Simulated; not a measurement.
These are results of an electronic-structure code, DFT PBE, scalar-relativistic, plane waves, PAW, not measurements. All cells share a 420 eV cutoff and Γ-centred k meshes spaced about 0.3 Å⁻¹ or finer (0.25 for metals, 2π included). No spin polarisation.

Temperature and zero-point effects are left out.

Two forms of HfSi3W were relaxed alike.

A. Space group I4mm (No. 107), tetragonal, a = 3.438 Å, c = 13.340 Å. Around Hf lie 1 Si at 2.51 Å, 5 Si at 2.77–2.79 Å and 4 W at 3.01 Å; Si on its first site is surrounded by 5 Si at 2.56–2.71 Å and 4 Hf at 2.77 Å; Si on its second site has 1 Si at 2.56 Å, 4 W at 2.64 Å, 4 Si at 2.79 Å and 1 Hf at 2.79 Å; Si on its third site has 1 W at 2.38 Å, 1 Hf at 2.51 Å and 8 Si at 2.71–2.79 Å; around W lie 1 Si at 2.38 Å, 4 Si at 2.64 Å, 4 Hf at 3.01 Å and 1 Si at 3.10 Å.

B. Space group P3m1 (No. 156), trigonal, a = 3.750 Å, c = 6.996 Å. Around Hf lie 7 Si at 2.64–2.84 Å and 3 W at 3.44 Å; Si on its first site is surrounded by 3 W at 2.46 Å and 3 Hf at 2.64 Å; Si on its second site is surrounded by 3 Si at 2.45 Å, 3 W at 2.62 Å and 1 Hf at 2.84 Å; around Si on its third site lie 3 Si at 2.45 Å, 1 W at 2.63 Å and 3 Hf at 2.75 Å; W is surrounded by 3 Si at 2.46 Å, 4 Si at 2.62–2.63 Å and 3 Hf at 3.44 Å.

Question: Which would you expect to be lower, and how large is the difference?

Answer: A is lower, by 28 meV/atom. A has space group I4mm (No. 107), 15.8 Å³/atom and no gap on its mesh; B has space group P3m1 (No. 156), 17.0 Å³/atom and no gap. Counting Si atoms around Hf and W (those within 1.25 times the shortest such distance or 1.15 times the sum of covalent radii; a plus sign parts nearer from farther groups), A has Hf 1+5, W 1+4+1 and B has Hf 7, W 7. B holds Si–Si nets (shortest 2.45 Å); in A the shortest Si–Si distance is 2.56 Å, near bonding range too. The denser one is the lower, and pressure would at first widen the difference. Both come from trial cells of a structure search, whose lowest cell (I4mm, 15.3 Å³/atom) lies 107 meV/atom below the lower of the two.

For metals, differences of a few meV/atom aren't resolved. These runs have no spin–orbit coupling, which can matter for Hf and W. Cells relaxed within their symmetry can be saddle points. Some candidate types were left out of the draw beforehand, so a known form may be missing.

Time and hardware: 3 of the runs behind this (PBE cell relaxation; inputs of 5 atoms) took 2 to 4.8 min of wall time each, on one thread of Intel Xeon Platinum 8259CL (Skylake/Cascade Lake). Launch command: `dft run input.yaml --threads 1 --pin off --max-ram 2560MiB --backend cpu --events-out ev --progress --plain --runs-dir out`. The hosts were shared with other jobs. The program was a development build.
